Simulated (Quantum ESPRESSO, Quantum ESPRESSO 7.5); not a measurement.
# silicene, 2 layers, AB stacking, stepped through the field along the normal

Aim: how the results for silicene, 2 layers, AB stacking change with the field along the normal.

Main program and level: Quantum ESPRESSO 7.5; plane-wave DFT, PBE, GBRV ultrasoft pseudopotentials (geometry by pw.x at PBE-D3(BJ), GBRV ultrasoft).

### Step 1. Set-up

The cell holds 4 atoms: 4 Si. Its edges and angles: a = 3.870 Å, b = 3.870 Å, c = 21.100 Å, α = 90.0°, β = 90.0°, γ = 120.0°. It derives from Si. Vacuum lies along c.

Set-up: Cell and atoms are relaxed without a field with a D3(BJ) correction and then held. Sawtooth field with dipole correction, 17 Å of vacuum in the starting cell, Fermi-Dirac smearing of 0.002 Ry; bands along a path at each field.

Members -0.05, 0.1, -0.1, 0.2, -0.2, 0.3 and -0.3 took the same steps and show in the table alone.

This sheet is a model structure: its symmetry is held, and its stability is not tested here.

### Step 2. Relaxing cell and ions of the reference

What the set-up leaves free in this member is relaxed.

The input, ref.relax.in:

```
&control
  prefix = 'ref.relax'
  outdir = './out'
  pseudo_dir = './pseudo'
  nstep = 80
  forc_conv_thr = 0.0004
  calculation = 'vc-relax'
  etot_conv_thr = 1e-06
/
&system
  ibrav = 0
  nat = 4
  ntyp = 1
  ecutwfc = 50
  ecutrho = 250
  vdw_corr = 'grimme-d3'
  dftd3_version = 4
  occupations = 'smearing'
  smearing = 'fd'
  degauss = 0.004
/
&electrons
  conv_thr = 1e-09
  mixing_beta = 0.4
  electron_maxstep = 120
  mixing_mode = 'plain'
/
&ions
/
&cell
  cell_dofree = '2Dxy'
  press_conv_thr = 0.3
/
ATOMIC_SPECIES
  Si  28.0850  si_pbe_v1.uspp.F.UPF
CELL_PARAMETERS angstrom
  3.87000000000000 0.00000000000000 0.00000000000000
  -1.93500000000000 3.35151831264578 0.00000000000000
  0.00000000000000 0.00000000000000 21.10000000000000
ATOMIC_POSITIONS crystal
  Si  0.666666666700 0.333333333300 0.402843601896
  Si  0.333333333300 0.666666666700 0.424170616114
  Si  0.000000000000 0.000000000000 0.575829383886
  Si  0.666666666700 0.333333333300 0.597156398104
K_POINTS automatic
  12 12 1 0 0 0
```

Started as:

```bash
> OMP_NUM_THREADS=1 mpirun -n 4 pw.x -nk 4 -in ref.relax.in > ref.relax.out
```

The log of the run:

```text
Program PWSCF v.7.5 starts
[citation notice left out]

     Parallel version (MPI & OpenMP), running on       4 processor cores
     Number of MPI processes:                 4
     Threads/MPI process:                     1

     MPI processes distributed on     1 nodes
[...]
Current dimensions of program PWSCF are:
     Max number of different atomic species (ntypx) = 10
     Max number of k-points (npk) =  40000
     Max angular momentum in pseudopotentials (lmaxx) =  4
     Message from routine setup:
     using ibrav=0 with symmetry is DISCOURAGED, use correct ibrav instead

     K-points division:     npool     =       4
     Subspace diagonalization in iterative solution of the eigenvalue problem:
     a serial algorithm will be used

     G-vector sticks info
     --------------------
     sticks:   dense  smooth     PW     G-vecs:    dense   smooth      PW
     Sum         925     745    211               123441    88463   13879

     Using Slab Decomposition

     bravais-lattice index     =            0
     lattice parameter (alat)  =       7.3132  a.u.
     unit-cell volume          =    1846.8500 (a.u.)^3
     number of atoms/cell      =            4
     number of atomic types    =            1
     number of electrons       =        16.00
     number of Kohn-Sham states=           12
     kinetic-energy cutoff     =      50.0000  Ry
     charge density cutoff     =     250.0000  Ry
     scf convergence threshold =      1.0E-09
     mixing beta               =       0.4000
     number of iterations used =            8  plain     mixing
     energy convergence thresh.=      1.0E-06
     force convergence thresh. =      4.0E-04
     press convergence thresh. =      3.0E-01
     Exchange-correlation= SLA  PW   PBE  PBE
                           (   1   4   3   4   0   0   0)
     nstep                     =           80

     celldm(1)=   7.313240  celldm(2)=   0.000000  celldm(3)=   0.000000
     celldm(4)=   0.000000  celldm(5)=   0.000000  celldm(6)=   0.000000

     crystal axes: (cart. coord. in units of alat)
               a(1) = (   1.000000   0.000000   0.000000 )
               a(2) = (  -0.500000   0.866025   0.000000 )
               a(3) = (   0.000000   0.000000   5.452196 )

     reciprocal axes: (cart. coord. in units 2 pi/alat)
               b(1) = (  1.000000  0.577350 -0.000000 )
               b(2) = (  0.000000  1.154701  0.000000 )
               b(3) = (  0.000000 -0.000000  0.183412 )

     PseudoPot. # 1 for Si read from file:
     ./pseudo/si_pbe_v1.uspp.F.UPF
     Pseudo is Ultrasoft + core correction, Zval =  4.0
     Generated by new atomic code, or converted to UPF format
     Using radial grid of  899 points,  6 beta functions with:
                l(1) =   0
                l(2) =   0
                l(3) =   1
                l(4) =   1
                l(5) =   2
                l(6) =   2
     Q(r) pseudized with  8 coefficients,  rinner =    0.900   0.900   0.900
                                                       0.900   0.900

     atomic species   valence    mass     pseudopotential
     Si                4.00    28.08500     Si( 1.00)

     12 Sym. Ops., with inversion, found ( 6 have fractional translation)

   Cartesian axes

     site n.     atom                  positions (alat units)
         1        Si     tau(   1) = (   0.5000000   0.2886751   2.1963824  )
         2        Si     tau(   2) = (  -0.0000000   0.5773503   2.3126615  )
         3        Si     tau(   3) = (   0.0000000   0.0000000   3.1395349  )
         4        Si     tau(   4) = (   0.5000000   0.2886751   3.2558140  )

     --------------------------------------------
     DFT-D3 Dispersion Correction (3-body terms):
     --------------------------------------------
       Reference C6 values for interpolation:

         atom   Coordination number   C6
         Si         0.000           635.71
         Si         0.951           540.53
         Si         1.944           466.25
         Si         2.941           443.01
         Si         3.868           299.55

       Values used:

         atom   Coordination number  R0_AB[au]  C6      C8
         Si         3.002            3.583    435.55  31153.21
         Si         3.025            3.583    434.14  31052.90
         Si         3.025            3.583    434.14  31052.90
         Si         3.002            3.583    435.55  31153.21

         Molecular C6 ( Ry / a.u.^6 ) =      6957.53

     number of k points=    19  Fermi-Dirac smearing, width (Ry)=  0.0040
                       cart. coord. in units 2pi/alat
        k(    1) = (   0.0000000   0.0000000   0.0000000), wk =   0.0138889
        k(    2) = (   0.0000000   0.0962250   0.0000000), wk =   0.0833333
        k(    3) = (   0.0000000   0.1924501   0.0000000), wk =   0.0833333
        k(    4) = (   0.0000000   0.2886751   0.0000000), wk =   0.0833333
        k(    5) = (   0.0000000   0.3849002   0.0000000), wk =   0.0833333
        k(    6) = (   0.0000000   0.4811252   0.0000000), wk =   0.0833333
        k(    7) = (   0.0000000  -0.5773503   0.0000000), wk =   0.0416667
        k(    8) = (   0.0833333   0.1443376   0.0000000), wk =   0.0833333
        k(    9) = (   0.0833333   0.2405626   0.0000000), wk =   0.1666667
        k(   10) = (   0.0833333   0.3367877   0.0000000), wk =   0.1666667
[...]
k(   19) = (   0.3333333   0.5773503   0.0000000), wk =   0.0277778

     Dense  grid:   123441 G-vectors     FFT dimensions: (  45,  45, 216)

     Smooth grid:    88463 G-vectors     FFT dimensions: (  36,  36, 180)

     Estimated max dynamical RAM per process >     203.21 MB

     Estimated total dynamical RAM >     722.45 MB

     Initial potential from superposition of free atoms

     starting charge      15.9973, renormalised to      16.0000

     negative rho (up, down):  1.536E-04 0.000E+00
     Starting wfcs are   16 randomized atomic wfcs

     total cpu time spent up to now is        2.2 secs

     per-process dynamical memory:   100.9 Mb

     Self-consistent Calculation

     iteration #  1     ecut=    50.00 Ry     beta= 0.40
     Davidson diagonalization with overlap
     ethr =  1.00E-02,  avg # of iterations =  3.0

     Threshold (ethr) on eigenvalues was too large:
     Diagonalizing with lowered threshold

     Davidson diagonalization with overlap
     ethr =  7.01E-04,  avg # of iterations =  1.5

     negative rho (up, down):  1.421E-04 0.000E+00

     total cpu time spent up to now is        7.2 secs

     total energy              =     -38.28084384 Ry
[...]
per-process dynamical memory:   111.8 Mb

     Self-consistent Calculation

     iteration #  1     ecut=    50.00 Ry     beta= 0.40
     Davidson diagonalization with overlap
     ethr =  1.00E-06,  avg # of iterations =  2.3

     Threshold (ethr) on eigenvalues was too large:
     Diagonalizing with lowered threshold

     Davidson diagonalization with overlap
     ethr =  2.78E-08,  avg # of iterations =  3.8

     negative rho (up, down):  1.845E-04 0.000E+00

     total cpu time spent up to now is       67.2 secs

     total energy              =     -38.28061795 Ry
     estimated scf accuracy    <       0.00000665 Ry

[...]
iteration #  6     ecut=    50.00 Ry     beta= 0.40
[...]
negative rho (up, down):  1.879E-04 0.000E+00

[...]
End of self-consistent calculation

[...]
the Fermi energy is    -1.4933 ev

!    total energy              =     -38.28061906 Ry
     estimated scf accuracy    <          9.0E-11 Ry
     smearing contrib. (-TS)   =      -0.00027470 Ry
     internal energy E=F+TS    =     -38.28034436 Ry

     The total energy is F=E-TS. E is the sum of the following terms:
     one-electron contribution =    -209.78434957 Ry
     hartree contribution      =     107.63811345 Ry
     xc contribution           =     -16.95115509 Ry
     ewald contribution        =      80.89720229 Ry
     DFT-D3 Dispersion         =      -0.08015544 Ry

     convergence has been achieved in   6 iterations

     negative rho (up, down):  1.879E-04 0.000E+00

     Forces acting on atoms (cartesian axes, Ry/au):

     atom    1 type  1   force =     0.00000000    0.00000000   -0.00089251
     atom    2 type  1   force =     0.00000000   -0.00000000    0.00612526
     atom    3 type  1   force =    -0.00000000    0.00000000   -0.00612526
     atom    4 type  1   force =    -0.00000000   -0.00000000    0.00089251

     Total force =     0.008754     Total SCF correction =     0.000003

     Computing stress (Cartesian axis) and pressure

     negative rho (up, down):  1.879E-04 0.000E+00
          total   stress  (Ry/bohr**3)                   (kbar)     P=       -3.96
  -0.00003207   0.00000000   0.00000000           -4.72        0.00        0.00
   0.00000000  -0.00003207   0.00000000            0.00       -4.72        0.00
  -0.00000000  -0.00000000  -0.00001662           -0.00       -0.00       -2.44

     Energy error            =      2.6E-04 Ry
     Gradient error          =      6.1E-03 Ry/Bohr
     Cell gradient error     =      4.7E+00 kbar

     number of scf cycles    =   3
     number of bfgs steps    =   2

     enthalpy           old  =     -38.2803607368 Ry
     enthalpy           new  =     -38.2806190598 Ry

     CASE: enthalpy          _new < enthalpy          _old

     new trust radius        =       0.0163107905 bohr
     new conv_thr            =       0.0000000002 Ry

     new unit-cell volume =   1830.95351 a.u.^3 (   271.31932 Ang^3 )
     density =      0.68755 g/cm^3

CELL_PARAMETERS (angstrom)
   3.853308803   0.000000000   0.000000000
  -1.926654401   3.337063312   0.000000000
   0.000000000   0.000000000  21.100000000

ATOMIC_POSITIONS (crystal)
Si               0.6666666667        0.3333333333        0.4027605407
Si               0.3333333333        0.6666666667        0.4248330626
Si               0.0000000000        0.0000000000        0.5751669374
Si               0.6666666667        0.3333333333        0.5972394593

[...]
NEW-OLD atomic charge density approx. for the potential
     New effective cutoffs (rho, wfc):  251.80   50.43

     negative rho (up, down):  1.921E-04 0.000E+00

     total cpu time spent up to now is       83.0 secs

     per-process dynamical memory:   111.8 Mb

[...]
!    total energy              =     -38.28097237 Ry
[...]
Total force =     0.008982     Total SCF correction =     0.000007
[...]
number of bfgs steps    =   3
[...]
new trust radius        =       0.0244661858 bohr
[...]
!    total energy              =     -38.28141579 Ry
[...]
Total force =     0.009145     Total SCF correction =     0.000003
[...]
number of bfgs steps    =   4
[...]
new trust radius        =       0.0366992787 bohr
[...]
!    total energy              =     -38.28184549 Ry
[...]
Total force =     0.008975     Total SCF correction =     0.000007
[...]
number of bfgs steps    =   5
[...]
new trust radius        =       0.0497827635 bohr
[...]
!    total energy              =     -38.28213376 Ry
[...]
Total force =     0.007935     Total SCF correction =     0.000023
[...]
number of bfgs steps    =   6
[...]
new trust radius        =       0.0305259261 bohr
[...]
!    total energy              =     -38.28230327 Ry
[...]
Total force =     0.006688     Total SCF correction =     0.000003
[...]
number of bfgs steps    =   7
[...]
new trust radius        =       0.0335785187 bohr
[...]
!    total energy              =     -38.28252219 Ry
[...]
Total force =     0.005481     Total SCF correction =     0.000003
[...]
number of bfgs steps    =   8
[...]
new trust radius        =       0.0503677781 bohr
[...]
!    total energy              =     -38.28279430 Ry
[...]
Total force =     0.006888     Total SCF correction =     0.000005
[...]
number of bfgs steps    =   9
[...]
new trust radius        =       0.0129793442 bohr
[...]
!    total energy              =     -38.28301310 Ry
[...]
Total force =     0.007597     Total SCF correction =     0.000001
[...]
number of bfgs steps    =  11
[...]
new trust radius        =       0.0214159179 bohr
[...]
!    total energy              =     -38.28315530 Ry
[...]
Total force =     0.007209     Total SCF correction =     0.000009
[...]
number of bfgs steps    =  12
[...]
new trust radius        =       0.0321238768 bohr
[...]
Self-consistent Calculation

     iteration #  1     ecut=    50.00 Ry     beta= 0.40
     Davidson diagonalization with overlap
     ethr =  1.00E-06,  avg # of iterations =  5.8

     negative rho (up, down):  2.743E-04 0.000E+00

     total cpu time spent up to now is      355.1 secs

     total energy              =     -38.28329845 Ry
     estimated scf accuracy    <       0.00018048 Ry

[...]
iteration #  9     ecut=    50.00 Ry     beta= 0.40
[...]
negative rho (up, down):  2.703E-04 0.000E+00

[...]
End of self-consistent calculation

          k = 0.0000 0.0000 0.0000 ( 11063 PWs)   bands (ev):

   -12.6603 -12.1073  -5.6589  -3.4724  -2.3545  -2.3545  -2.2608  -2.2608
     0.7432   0.8439   1.0570   1.5814

          k =-0.0000 0.0972 0.0000 ( 11017 PWs)   bands (ev):

   -12.5763 -12.0255  -5.5875  -3.5037  -3.0187  -2.7633  -2.5559  -2.3647
     0.8690   1.0419   1.4316   1.6875

          k =-0.0000 0.1944 0.0000 ( 11006 PWs)   bands (ev):

   -12.3256 -11.7819  -5.4199  -4.3531  -4.1198  -3.0029  -2.9508  -2.6660
     0.5805   0.8795   1.2980   2.3885

          k =-0.0000 0.2916 0.0000 ( 11024 PWs)   bands (ev):

   -11.9135 -11.3842  -5.90
[key lines of the parts left out:]
total energy              =     -38.28335708 Ry
the Fermi energy is    -1.5146 ev
convergence has been achieved in   7 iterations
```

It took 10 min on 4 MPI ranks of Arm Neoverse N1, shared host; peak memory 0.9 GiB; 41 min of CPU time.

The steps of the relaxation:

| step | energy less that of the first step (eV) | largest force (eV/Å) | volume (Å³) |
| --- | --- | --- | --- |
| 1 | 0.0000 | 0.1505 | 273.67 |
| 2 | -0.0034 | 0.1542 | 273.05 |
| 3 | -0.0069 | 0.1575 | 272.35 |
| 4 | -0.0117 | 0.1611 | 271.32 |
| 5 | -0.0178 | 0.1637 | 269.77 |
| 6 | -0.0236 | 0.1611 | 267.71 |
| 7 | -0.0275 | 0.1441 | 265.57 |
| 8 | -0.0299 | 0.1204 | 264.89 |
| 9 | -0.0328 | 0.0834 | 264.69 |
| 10 | -0.0365 | 0.1245 | 265.23 |
| 11 | -0.0379 | 0.1382 | 266.05 |
| 12 | -0.0395 | 0.1378 | 266.95 |
| 13 | -0.0414 | 0.1305 | 267.68 |
| 14 | -0.0442 | 0.1159 | 268.26 |
| 15 | -0.0479 | 0.0887 | 268.62 |
| 16 | -0.0518 | 0.0345 | 268.46 |
| 17 | -0.0531 | 0.0093 | 267.69 |
| 18 | -0.0536 | 0.0071 | 266.85 |
| 19 | -0.0537 | 0.0022 | 266.66 |
| 20 | -0.0537 | 0.0001 | 266.64 |
| 21 | -0.0535 | 0.0001 | 266.64 |

| cell as run | before | after | change |
| --- | --- | --- | --- |
| a (Å) | 3.870 | 3.820 | -1.3 % |
| b (Å) | 3.870 | 3.820 | -1.3 % |

The atoms that moved most (Å, along periodic axes as changes of fractional coordinates times the final cell, across vacuum about the mean position):

| atom | dx | dy | dz | length |
| --- | --- | --- | --- | --- |
| Si2 | 0.000 | 0.000 | 0.230 | 0.230 |
| Si3 | 0.000 | 0.000 | -0.230 | 0.230 |
| Si4 | 0.000 | 0.000 | -0.096 | 0.096 |
| Si1 | 0.000 | 0.000 | 0.096 | 0.096 |

The relaxed structure:

```xyz
4
Lattice="3.8199 0.0000 0.0000 -1.9100 3.3082 0.0000 0.0000 0.0000 21.1000" Properties=species:S:1:pos:R:3
Si    1.9100    1.1027    8.5965
Si    0.0000    2.2054    9.1801
Si    0.0000    0.0000   11.9199
Si    1.9100    1.1027   12.5035
```

 The last row is no step: it is a fresh SCF in the final cell with a new plane-wave basis, +0 meV from the row before.

Read from the output:

| Property | Result |
| --- | --- |
| free energy | -520.8809 eV |
| energy at zero smearing | -520.8787 eV |
| Fermi energy | -1.470 eV |

(Continued in part 2 of 4.)

[Logs are printed without paths, hosts, clocks, repeated set-up lines and the standing remarks that a program may print on its own settings, such as how far it seeks lower states.]

[Hosts, paths, dates, database ids (printed as entryN), source tags and the programs' standing remarks are cut or masked in the printed files.]

[Maps of the electrostatic potential energy from the unnamed code leave out the sawtooth potential of an applied field or a dipole correction, so their vacuum need not be flat; planar profiles and work functions include it.]
